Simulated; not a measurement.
Computed with an electronic-structure code, DFT PBE, scalar-relativistic, plane waves, PAW. All cells share a 420 eV cutoff and Γ-centred k meshes spaced at most about 0.3 Å⁻¹ (about 0.25 or finer for metals, 2π included). No spin polarisation.

Each guess is relaxed in cell and atoms at zero pressure, on a coarse mesh first where it starts far from rest and then on a converged one. The steps can't lower the symmetry of the start, but it can rise. Energies are static (0 K, no zero-point motion).

Two unrelaxed guesses for InWSe3:

A.

```
In W Se
1.0
     6.84049    0.00000    0.00000
    -3.42025    5.92404    0.00000
     0.00000    0.00000    5.72883
In W Se
2 2 6
Direct
  0.33333 0.66667 0.75000
  0.66667 0.33333 0.25000
  0.00000 0.00000 0.00000
  0.00000 0.00000 0.50000
  0.15450 0.84550 0.25000
  0.30900 0.15450 0.75000
  0.15450 0.30900 0.25000
  0.84550 0.15450 0.75000
  0.69100 0.84550 0.25000
  0.84550 0.69100 0.75000
```

B.

```
In W Se
1.0
     3.25702    1.88044    3.72145
    -3.25702    1.88044    3.72145
     0.00000   -3.76088    3.72145
In W Se
1 1 3
Direct
  0.00000 0.00000 0.00000
  0.50000 0.50000 0.50000
  0.50000 0.75143 0.24857
  0.24857 0.50000 0.75143
  0.75143 0.24857 0.50000
```

**Question.** Do they relax into the same structure? If not, which is lower?

**Answer.** No. A ends lower, by 0.42 eV/atom. A: P6_3/mmc at 23.2 Å³/atom → P6_3/mmc (hexagonal perovskite (2H) type) at 25.5 Å³/atom; B: R32 at 27.4 Å³/atom → R32 at 35.0 Å³/atom. Counting Se atoms around In and W (those within 1.25 times the shortest such distance or 1.15 times the sum of covalent radii, 1.27 where that leaves under three; the shortest distance is added where it exceeds 1.18 times the sum of covalent radii), the end of A has In 12 from 3.5 Å, W 6 and the end of B has In 6 from 3.1 Å, W 3. End of A. Conventional cell: a = 7.167 Å, c = 5.726 Å. In is surrounded by 12 Se at 3.50–3.58 Å; W has 6 Se at 2.56 Å and 2 W at 2.86 Å; around Se lie 2 W at 2.56 Å, 8 Se at 3.49–3.68 Å and 4 In at 3.50–3.58 Å. End of B. Conventional cell: a = 7.141 Å, c = 11.876 Å. In is surrounded by 6 Se at 3.12 Å; around W lie 3 Se at 2.31 Å; around Se lie 1 W at 2.31 Å and 2 In at 3.12 Å.

Ends held by symmetry can be saddle points. Spin–orbit coupling, which can matter for W, is left out. In R32 an odd number of electrons in the primitive cell allows no gap without spin; a larger cell or a magnetic state could open one. A magnetic state wasn't ruled out in cells without spin, among them R32.
